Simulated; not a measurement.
Theory: DFT PBE, scalar-relativistic, plane waves, PAW. The final run on the 12-atom cell used 420 eV, a Γ-centred 14×14×4 mesh, 0.10 eV smearing and collinear spin.

The zero of energy is the elements' standard structures at the same level; no fitted shifts are applied.

Problem. Suggest a trial structure for a tetragonal metal with formula Al₆FeCo₅, with a formation energy near −0.55 eV/atom and a density near 6.10 g/cm³, in a cell of 12 atoms.

Solution. Al₆FeCo₅, space group P4/mmm (No. 123). Al on its first site is surrounded by 8 Co at 2.46–2.48 Å and 6 Al at 2.85–2.87 Å; around Al on its second site lie 4 Fe at 2.46 Å, 4 Co at 2.49 Å and 6 Al at 2.83–2.87 Å; Fe has 8 Al at 2.46 Å, 4 Fe at 2.85 Å and 2 Co at 2.88 Å; Co on a site of symmetry 4mm is surrounded by 8 Al at 2.46–2.49 Å, 5 Co at 2.84–2.85 Å and 1 Fe at 2.88 Å; 3 more sites not described.

```
Al Fe Co
1.0
     2.85341    0.00000    0.00000
     0.00000    2.85341    0.00000
     0.00000    0.00000   17.14161
Al Fe Co
6 1 5
Direct
  0.00000 0.00000 0.74988
  0.00000 0.00000 0.58244
  0.00000 0.00000 0.41756
  0.00000 0.00000 0.25012
  0.00000 0.00000 0.08326
  0.00000 0.00000 0.91674
  0.50000 0.50000 0.50000
  0.50000 0.50000 0.66797
  0.50000 0.50000 0.33203
  0.50000 0.50000 0.16612
  0.50000 0.50000 0.83388
  0.50000 0.50000 0.00000
```

The volume per atom is 11.63 Å³ and the density is 6.10 g/cm³. The energy over the elements is −0.55 eV/atom. The gap on the 14×14×4 mesh of the 12-atom cell is 0 eV (a metal), the net moment per atom is 0.03 μB and the moment by site is Fe 0.4 μB.

The structure comes from a generated guess, relaxed at this level; another structure or a mixture of phases may lie lower. The answer needn't be unique; the calculation gave this one.

Another magnetic order may lie lower. A structure relaxed within its symmetry needn't be a true minimum. Site moments count only spheres around the atoms; the net moment includes the space between them.

Wall-clock times with 12 atoms in the input, where recorded: PBE single point, 2.8 min; PBE cell relaxation (2 runs), 4 to 9.5 min each. They ran on 4 threads of AMD EPYC (Zen 3). Launch command: `dft run input.yaml --threads 4 --pin off --max-ram 8192MiB --backend cpu --events-out ev --progress --plain --runs-dir out`. Each time covers all that its run computed. The hosts were shared, so the times are rough. The program was a development build.
